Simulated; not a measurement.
Computed with DFT PBE, scalar-relativistic, plane waves, PAW. Settings: cutoff 420 eV, Γ-centred meshes spaced at most about 0.3 Å⁻¹, and about 0.25 Å⁻¹ or finer for metals (2π included), Gaussian smearing. No spin polarisation.

Each guess is relaxed in cell and atoms at zero pressure, on a coarse mesh first where it starts far from rest and then on a converged one. The steps can't lower the symmetry of the start, but it can rise. Energies are static (0 K, no zero-point motion).

Two unrelaxed guesses for LaAl₂N₃:

A.

```cif
data_structure
_symmetry_space_group_name_H-M 'P6/mmm'
_symmetry_Int_Tables_number 191
_cell_length_a 5.8527
_cell_length_b 5.8527
_cell_length_c 3.0619
_cell_angle_alpha 90.000
_cell_angle_beta 90.000
_cell_angle_gamma 120.000
_cell_volume 90.83
loop_
_atom_site_label
_atom_site_type_symbol
_atom_site_symmetry_multiplicity
_atom_site_Wyckoff_symbol
_atom_site_fract_x
_atom_site_fract_y
_atom_site_fract_z
_atom_site_occupancy
La1 La 1 b 0.00000 0.00000 0.50000 1
Al1 Al 2 d 0.66667 0.33333 0.50000 1
N1 N 3 f 0.50000 0.50000 0.00000 1
```

B.

```cif
data_structure
_symmetry_space_group_name_H-M 'P6/mmm'
_symmetry_Int_Tables_number 191
_cell_length_a 5.2613
_cell_length_b 5.2613
_cell_length_c 3.9992
_cell_angle_alpha 90.000
_cell_angle_beta 90.000
_cell_angle_gamma 120.000
_cell_volume 95.87
loop_
_atom_site_label
_atom_site_type_symbol
_atom_site_symmetry_multiplicity
_atom_site_Wyckoff_symbol
_atom_site_fract_x
_atom_site_fract_y
_atom_site_fract_z
_atom_site_occupancy
La1 La 1 a 0.00000 0.00000 0.00000 1
Al1 Al 2 c 0.66667 0.33333 0.00000 1
N1 N 3 g 0.50000 0.50000 0.50000 1
```

Problem. Which guess leads to the lower structure, and by how much?

Solution. Both fall into one structure. A: P6/mmm at 15.1 Å³/atom → P6/mmm at 11.5 Å³/atom; B: P6/mmm at 16.0 Å³/atom → P6/mmm at 11.5 Å³/atom. Conventional cell: a = 5.366 Å, c = 2.768 Å. La is surrounded by 2 La at 2.77 Å, 12 N at 3.02 Å and 6 Al at 3.10 Å; around Al lie 6 N at 2.08 Å, 2 Al at 2.77 Å, 3 La at 3.10 Å and 3 Al at 3.10 Å; N has 4 Al at 2.08 Å, 6 N at 2.68–2.77 Å and 4 La at 3.02 Å.

```
CELL_PARAMETERS angstrom
5.36629 0.00000 0.00000
-2.68314 4.64734 0.00000
0.00000 0.00000 2.76836
ATOMIC_POSITIONS crystal
La 0.00000 0.00000 0.50000
Al 0.66667 0.33333 0.50000
Al 0.33333 0.66667 0.50000
N 0.50000 0.50000 0.00000
N 0.50000 0.00000 0.00000
N 0.00000 0.50000 0.00000
```

Ends held by symmetry can be saddle points. This end isn't the lowest form computed: that has La and Al ordered on rock salt sites, space group P-3m1 (No. 164) and lies 0.47 eV/atom below it. Some structure types and database cells were kept out of the candidates from the start, so a known form may be missing.
